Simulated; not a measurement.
**TlBiS2: a single-point run**

Wanted: a converged single-point run for TlBiS2, and a check of what comes out. The structure is shown as the input types it. The cell is built on a prototype (ordering on rocksalt) and needn't be the phase found in nature.

Program: an electronic-structure code. Level of theory: density functional or hybrid calculation with the settings of its input, plane waves. These are calculated values, not measurements.

1 further run of the same task is left out (for a known fault of the program).

## (1) Starting point

Symmetry: R-3m, No. 166, trigonal system. Conventional cell: a = 4.123 Å, b = 4.123 Å, c = 22.255 Å, α = 90.00°, β = 90.00°, γ = 120.00°. Tl (site symmetry -3m) has 6 S at 3.20 Å as nearest neighbours. Around Bi (site symmetry -3m) lie 6 S at 2.85 Å. Around S (site symmetry 3m) lie 3 Bi at 2.85 Å and 3 Tl at 3.20 Å.

Structure file:

```xyz
4
Lattice="2.0615 1.1902 7.4183 -2.0615 1.1902 7.4183 0.0000 -2.3804 7.4183" Properties=species:S:1:pos:R:3 pbc="T T T"
Tl    2.0615    1.1902    7.4183
Bi    0.0000    0.0000   11.1274
S     0.0000    0.0000    5.2730
S     0.0000    0.0000   16.9818
```

## (2) The calculation

The input, input.yaml:

```yaml
crystal:
  lattice:
    - [2.0614890848, 1.1902012781, 7.4182535731]
    - [-2.0614890848, 1.1902012781, 7.4182535731]
    - [0.0, -2.3804025561, 7.4182535731]
  atoms:
    - { symbol: Tl, position: [1.0, 0.0, 0.0] }
    - { symbol: Bi, position: [0.5, 0.5, 0.5] }
    - { symbol: S, position: [0.2369377339, 0.2369377339, 0.2369377339] }
    - { symbol: S, position: [0.7630622661, 0.7630622661, 0.7630622661] }
kpoints:
  mp_grid: { grid: [6, 6, 6] }
hamiltonian:
  xc: r2scan
scf:
  occupations: { method: cold, width: 1.5 }
  n_extra_bands: 5
output:
  forces: true
  stress: true
  eigenvalues: true
```

On the command line:

```
$ dft run input.yaml --threads 4 --pin off --max-ram 3686MiB --backend cpu --events-out ev --progress --plain --runs-dir out
```

What happens when this is run?

The run converged and reported no error. Convergence says nothing about whether the input makes sense.

In the input, scf.occupations.width is 1.5. The width is far wider than usual, so occupations near the Fermi level are blurred and the entropy term grows.

To check: set scf.occupations.width to 0.2.

Of two timed runs behind this (inputs of 4 atoms), the shorter took 5 s of wall time and the longer 5.6 s, on 4 threads of Arm Neoverse V1. The hosts were shared, so the times are rough. The program was a development build.
